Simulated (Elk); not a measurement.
# Band table of a virtual crystal with nuclear charges 71.75, 7.00

```
cell (Å)
  0.0000 2.1113 2.1113
  2.1113 0.0000 2.1113
  2.1113 2.1113 0.0000
atom  nuclear charge  fractional position
  1  71.75  0.0000 0.0000 0.0000
  2  7.00  0.5000 0.5000 0.5000
```

The cell is a prototype at a set volume, not relaxed; it needn't be the stable phase.

Computed with Elk 11.2.3 (with local patches); functional PBE, scalar-relativistic. Settings: a Γ-centred 12×12×12 k mesh, Fermi–Dirac smearing of 0.054 eV, R·Kmax = 7.5, lmax = 8, sphere radii Z=71.75 1.90, N 1.90 bohr, no spin polarisation. Methods: all-electron APW+lo with Dirac cores.

This run: nuclear charges 71.75 and 7.

Fractional nuclear charges stand for the mean of neighbouring elements (virtual-crystal approximation).

Spin–orbit coupling is left out of the bands (the Dirac cores keep it), which matters for the heavy atoms. Elk's basis wasn't converged run by run.

Path points, in fractions of the reciprocal vectors: Γ (0.000, 0.000, 0.000), X (0.500, 0.000, 0.500), U (0.625, 0.250, 0.625), K (0.375, 0.375, 0.750), L (0.500, 0.500, 0.500), W (0.500, 0.250, 0.750). The distance column jumps between branches of the path. Levels in eV from the Fermi level; bands 5 to 21, counted from the lowest band of the run. The gap is zero.

```
# k(1/Å) point b5 b6 b7 b8 b9 b10 b11 b12 b13 b14 b15 b16 b17 b18 b19 b20 b21
0.000 Γ -18.33 -9.91 -9.91 -9.91 -9.74 -9.51 -9.51 -9.51 -2.61 -2.61 -2.61 0.02 0.02 0.02 3.25 3.25 4.31
0.213 - -18.08 -9.91 -9.89 -9.89 -9.71 -9.52 -9.51 -9.51 -3.71 -2.89 -2.89 -0.33 0.66 0.66 3.37 4.00 5.13
0.425 - -17.46 -9.91 -9.84 -9.84 -9.68 -9.53 -9.53 -9.52 -5.51 -3.30 -3.30 -1.19 2.09 2.09 3.72 4.55 7.71
0.638 - -16.86 -9.85 -9.81 -9.81 -9.67 -9.56 -9.56 -9.55 -6.80 -3.52 -3.52 -2.19 3.84 3.84 4.25 5.24 10.25
0.850 - -16.68 -9.77 -9.77 -9.68 -9.63 -9.59 -9.59 -9.58 -7.09 -3.51 -3.51 -3.10 4.89 5.60 5.60 6.14 11.83
1.063 - -16.93 -9.75 -9.75 -9.60 -9.59 -9.59 -9.59 -9.59 -6.32 -3.81 -3.36 -3.36 5.54 7.00 7.00 7.21 12.11
1.275 - -17.28 -9.75 -9.75 -9.62 -9.60 -9.59 -9.59 -9.56 -5.19 -4.26 -3.19 -3.19 6.04 7.77 7.77 8.30 11.59
1.488 X -17.42 -9.75 -9.75 -9.62 -9.61 -9.56 -9.56 -9.53 -4.66 -4.42 -3.11 -3.11 6.23 7.98 7.98 8.88 11.34
1.663 - -17.29 -9.75 -9.74 -9.61 -9.60 -9.56 -9.56 -9.53 -4.75 -4.71 -3.42 -2.76 6.72 7.49 7.79 9.07 11.90
1.839 - -16.93 -9.77 -9.72 -9.61 -9.61 -9.57 -9.57 -9.53 -5.51 -4.85 -4.16 -1.85 6.50 7.25 7.98 9.36 12.32
2.014 U -16.43 -9.78 -9.69 -9.62 -9.62 -9.58 -9.55 -9.54 -6.46 -5.04 -5.02 -0.48 5.45 6.42 9.18 9.60 12.95
2.925 K -16.43 -9.78 -9.69 -9.62 -9.62 -9.58 -9.55 -9.54 -6.46 -5.04 -5.02 -0.48 5.45 6.42 9.18 9.60 12.95
3.123 - -15.85 -9.76 -9.66 -9.63 -9.62 -9.56 -9.54 -9.52 -7.49 -5.85 -5.23 1.49 4.33 5.31 8.45 11.33 13.97
3.320 - -15.46 -9.76 -9.66 -9.64 -9.61 -9.56 -9.54 -9.52 -8.14 -6.37 -5.31 3.32 3.61 4.13 7.50 12.24 12.66
3.517 - -15.48 -9.82 -9.71 -9.67 -9.61 -9.61 -9.60 -9.54 -8.04 -6.46 -5.19 2.43 3.00 5.06 6.55 10.26 11.81
3.714 - -15.97 -9.92 -9.76 -9.74 -9.64 -9.61 -9.58 -9.53 -7.29 -6.10 -4.83 1.67 1.99 4.83 5.45 8.84 10.27
3.912 - -16.73 -9.95 -9.81 -9.81 -9.67 -9.58 -9.56 -9.53 -6.11 -5.34 -4.26 1.03 1.16 3.27 4.63 7.58 8.16
4.109 - -17.52 -9.93 -9.86 -9.86 -9.72 -9.54 -9.53 -9.52 -4.71 -4.29 -3.55 0.53 0.53 1.69 4.04 5.96 6.05
4.306 - -18.11 -9.91 -9.89 -9.88 -9.72 -9.52 -9.51 -9.51 -3.33 -3.18 -2.89 0.15 0.17 0.54 3.55 4.09 4.76
4.504 Γ -18.33 -9.91 -9.91 -9.91 -9.74 -9.51 -9.51 -9.51 -2.61 -2.61 -2.61 0.02 0.02 0.02 3.25 3.25 4.31
4.718 - -18.07 -9.91 -9.89 -9.89 -9.73 -9.52 -9.52 -9.51 -3.36 -3.16 -3.16 0.31 0.34 0.34 3.96 3.96 4.78
4.933 - -17.37 -9.94 -9.84 -9.84 -9.70 -9.55 -9.55 -9.49 -4.84 -4.25 -4.25 0.76 1.12 1.12 5.64 5.64 5.90
5.148 - -16.44 -9.96 -9.78 -9.78 -9.67 -9.59 -9.59 -9.51 -6.40 -5.33 -5.33 1.39 2.25 2.25 7.11 7.67 7.67
5.363 - -15.48 -9.96 -9.70 -9.70 -9.64 -9.61 -9.61 -9.51 -7.79 -6.22 -6.22 2.37 3.61 3.61 7.73 9.70 9.70
5.577 - -14.71 -9.91 -9.65 -9.65 -9.62 -9.58 -9.58 -9.51 -8.86 -6.80 -6.80 3.68 4.86 4.86 7.21 11.41 11.41
5.792 L -14.40 -9.76 -9.66 -9.66 -9.63 -9.55 -9.55 -9.51 -9.38 -7.01 -7.01 4.72 5.42 5.42 6.33 12.24 12.24
5.968 - -14.56 -9.74 -9.65 -9.61 -9.56 -9.55 -9.53 -9.44 -9.40 -6.89 -6.82 4.48 4.54 5.45 7.40 12.12 12.13
6.143 - -14.96 -9.74 -9.65 -9.61 -9.58 -9.55 -9.55 -9.45 -8.89 -6.57 -6.37 3.42 3.94 5.74 8.70 11.75 11.96
6.318 - -15.45 -9.76 -9.65 -9.62 -9.61 -9.57 -9.54 -9.48 -8.13 -6.10 -5.87 2.65 3.15 6.29 9.27 11.08 12.52
6.494 - -15.89 -9.79 -9.66 -9.65 -9.61 -9.58 -9.54 -9.50 -7.35 -5.61 -5.48 2.19 2.46 7.00 9.05 10.27 13.89
6.669 - -16.19 -9.80 -9.66 -9.66 -9.60 -9.59 -9.53 -9.51 -6.73 -5.28 -5.25 1.99 2.05 7.70 8.71 9.59 14.31
6.844 W -16.30 -9.80 -9.62 -9.62 -9.58 -9.58 -9.50 -9.50 -6.48 -5.18 -5.18 1.94 1.94 8.02 8.57 9.33 14.32
7.030 - -16.49 -9.80 -9.69 -9.62 -9.59 -9.57 -9.53 -9.53 -6.04 -5.20 -5.05 0.18 3.81 8.02 8.22 9.56 13.64
7.216 - -16.90 -9.77 -9.73 -9.62 -9.61 -9.57 -9.56 -9.53 -5.04 -4.93 -4.87 -1.34 5.65 7.56 8.00 9.58 12.55
7.402 - -17.28 -9.75 -9.75 -9.61 -9.61 -9.56 -9.56 -9.53 -4.71 -4.70 -3.70 -2.54 6.72 7.23 7.99 9.12 11.95
7.588 X -17.42 -9.75 -9.75 -9.62 -9.61 -9.56 -9.56 -9.53 -4.66 -4.42 -3.11 -3.11 6.23 7.98 7.98 8.88 11.34
```

Cost: the Elk run behind this (2 atoms in its input) took 22 s (wall time) on one thread of Intel Xeon 6975P-C (Granite Rapids). The command was `OMP_NUM_THREADS=1 elk`. The host was shared with other jobs, which can slow a run.
